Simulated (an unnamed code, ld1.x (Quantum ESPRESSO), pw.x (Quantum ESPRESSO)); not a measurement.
## What a changed setting does to a pw.x run (fcc Si)

Potential: norm-conserving Troullier–Martins (Kleinman–Bylander form), ld1.x (Quantum ESPRESSO) 7.5, PBE; core [Ne], reference 3s2 3p2; waves: 3p (bound): rc 1.80 bohr; 3d channel at 0.1 Ry: rc 1.85 bohr; 3s (bound): rc 1.85 bohr; local part: the s channel; core correction: a·sin(br)/r model core inside 1.35 bohr.

The reference run (k-mesh 15³, cutoffs 50/200 Ry, Fermi–Dirac 0.01 Ry, mixing_beta 0.4, conv_thr 1e-9, no spin) gives -0.11 GPa at 14.425 Å³/atom, where all-electron LAPW gives 0.32 GPa. This run, with its own iteration cap, changes mixing_mode to TF.

```
&control
  calculation='scf', prefix='x', pseudo_dir='./', outdir='./tmp', tstress=.true., disk_io='none'
/
&system
  ibrav=0, nat=1, ntyp=1, ecutwfc=50, ecutrho=200, nbnd=9,
  occupations='smearing', smearing='fd', degauss=0.01
/
&electrons
  conv_thr=1e-09, mixing_beta=0.4, electron_maxstep=50, mixing_mode='TF'
/
ATOMIC_SPECIES
Si 1.0 Si.UPF
CELL_PARAMETERS angstrom
  0.00000000 1.93209559 1.93209559
  1.93209559 0.00000000 1.93209559
  1.93209559 1.93209559 0.00000000
ATOMIC_POSITIONS crystal
Si 0.0000 0.0000 0.0000
K_POINTS automatic
15 15 15 0 0 0
```

```bash
pw.x < Si.scf.in > Si.scf.out
```

Q: How does the run end?

A: It converges in 7 iterations; the free energy moves by +0.0 meV/atom and the pressure by +0.00 GPa. The result is that of the reference run.

```
Message from routine setup:
     using ibrav=0 with symmetry is DISCOURAGED, use correct ibrav instead
     lattice parameter (alat)  =       5.1635  a.u.
     unit-cell volume          =      97.3447 (a.u.)^3
     number of electrons       =         4.00
     number of Kohn-Sham states=            9
     kinetic-energy cutoff     =      50.0000  Ry
     charge density cutoff     =     200.0000  Ry
     scf convergence threshold =      1.0E-09
     Exchange-correlation= PBE
     number of k points=   120  Fermi-Dirac smearing, width (Ry)=  0.0100
     iteration #  1     ecut=    50.00 Ry     beta= 0.40
     total energy              =      -8.40129308 Ry
     estimated scf accuracy    <       0.00450638 Ry
     iteration #  2     ecut=    50.00 Ry     beta= 0.40
     total energy              =      -8.40033848 Ry
     estimated scf accuracy    <       0.00221682 Ry
     iteration #  3     ecut=    50.00 Ry     beta= 0.40
     total energy              =      -8.40045201 Ry
     estimated scf accuracy    <       0.00000251 Ry
     iteration #  4     ecut=    50.00 Ry     beta= 0.40
     total energy              =      -8.40045498 Ry
     estimated scf accuracy    <       0.00000028 Ry
     iteration #  5     ecut=    50.00 Ry     beta= 0.40
     total energy              =      -8.40045500 Ry
     estimated scf accuracy    <       0.00000002 Ry
     iteration #  6     ecut=    50.00 Ry     beta= 0.40
     total energy              =      -8.40045500 Ry
     estimated scf accuracy    <          2.2E-09 Ry
     iteration #  7     ecut=    50.00 Ry     beta= 0.40
     the Fermi energy is    10.7824 ev
!    total energy              =      -8.40045500 Ry
     estimated scf accuracy    <          6.1E-11 Ry
     smearing contrib. (-TS)   =      -0.00201405 Ry
     The total energy is F=E-TS. E is the sum of the following terms:
     one-electron contribution =       4.72528726 Ry
     hartree contribution      =       0.02997509 Ry
     xc contribution           =      -3.10780472 Ry
     ewald contribution        =     -10.04589857 Ry
     convergence has been achieved in   7 iterations
          total   stress  (Ry/bohr**3)                   (kbar)     P=       -1.06
     Message from routine punch:
     Nothing written, as per user request (disk_io='none')
```

The run took about 7.3 s on one core of a shared host (Neoverse-V1, 32 threads, 247 GiB, load 9).
